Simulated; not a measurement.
The calculation used DFT PBE, scalar-relativistic, plane waves, PAW. Settings: cutoff 420 eV, Γ-centred meshes spaced at most about 0.3 Å⁻¹ (2π included), Gaussian smearing. No spin polarisation.

Temperature and zero-point effects are left out.

Compare these two cells of Mg2CdTe3, each relaxed at this level.

A.

```yaml
crystal:
  lattice:
    - [7.41975, 0.00000, 0.00000]
    - [-3.70987, 6.42569, 0.00000]
    - [0.00000, 0.00000, 6.93475]
  atoms:
    - { symbol: Mg, position: [0.00000, 0.00000, 0.50000] }
    - { symbol: Mg, position: [0.00000, 0.00000, 0.00000] }
    - { symbol: Mg, position: [0.66667, 0.33333, 0.00000] }
    - { symbol: Mg, position: [0.33333, 0.66667, 0.00000] }
    - { symbol: Cd, position: [0.66667, 0.33333, 0.50000] }
    - { symbol: Cd, position: [0.33333, 0.66667, 0.50000] }
    - { symbol: Te, position: [0.00000, 0.32928, 0.24489] }
    - { symbol: Te, position: [0.67072, 0.67072, 0.24489] }
    - { symbol: Te, position: [0.32928, 0.00000, 0.24489] }
    - { symbol: Te, position: [0.32928, 0.32928, 0.75511] }
    - { symbol: Te, position: [0.00000, 0.67072, 0.75511] }
    - { symbol: Te, position: [0.67072, 0.00000, 0.75511] }
```

B.

```yaml
crystal:
  lattice:
    - [4.63346, 0.00000, 0.00000]
    - [-2.31673, 4.01269, 0.00000]
    - [0.00000, 0.00000, 22.64659]
  atoms:
    - { symbol: Mg, position: [0.33333, 0.66667, 0.66424] }
    - { symbol: Mg, position: [0.33333, 0.66667, 0.99947] }
    - { symbol: Mg, position: [0.66667, 0.33333, 0.16424] }
    - { symbol: Mg, position: [0.66667, 0.33333, 0.49947] }
    - { symbol: Cd, position: [0.33333, 0.66667, 0.33322] }
    - { symbol: Cd, position: [0.66667, 0.33333, 0.83322] }
    - { symbol: Te, position: [0.33333, 0.66667, 0.12422] }
    - { symbol: Te, position: [0.33333, 0.66667, 0.45976] }
    - { symbol: Te, position: [0.33333, 0.66667, 0.78909] }
    - { symbol: Te, position: [0.66667, 0.33333, 0.28909] }
    - { symbol: Te, position: [0.66667, 0.33333, 0.62422] }
    - { symbol: Te, position: [0.66667, 0.33333, 0.95976] }
```

Question: Which would you expect to be lower, and how large is the difference?

Answer: B is lower, by 107 meV/atom. A has Mg and Cd ordered on nickel arsenide sites, space group P-31m (No. 162), 27.6 Å³/atom and a gap of 0.12 eV on its mesh; B has Mg and Cd ordered on wurtzite sites, space group P6_3mc (No. 186), 35.1 Å³/atom and a gap of 1.49 eV. Counting Te atoms around Cd and Mg (those within 1.25 times the shortest such distance or 1.15 times the sum of covalent radii, 1.27 where that leaves under three), A has Mg 6, Cd 6 and B has Mg 4, Cd 4. The lower one is the more open, so pressure narrows the difference. In A, Mg on a site of symmetry -3m is surrounded by 6 Te at 3.02 Å and 2 Mg at 3.47 Å; Cd has 6 Te at 3.05 Å and 2 Mg at 3.47 Å; Te has 4 Mg at 2.98–3.02 Å and 2 Cd at 3.05 Å; 2 more sites not described. In B, around Mg on its first site lie 4 Te at 2.82–2.83 Å; Cd has 4 Te at 2.86–2.87 Å; around Te on its first site lie 4 Mg at 2.82–2.83 Å; 3 more sites not described. Both come from invented guesses.

Spin–orbit coupling, which can matter for Te, is left out. Kohn–Sham gaps at this level usually fall short of measured ones. The missing spin–orbit coupling can work the other way here. Cells relaxed within their symmetry can be saddle points.
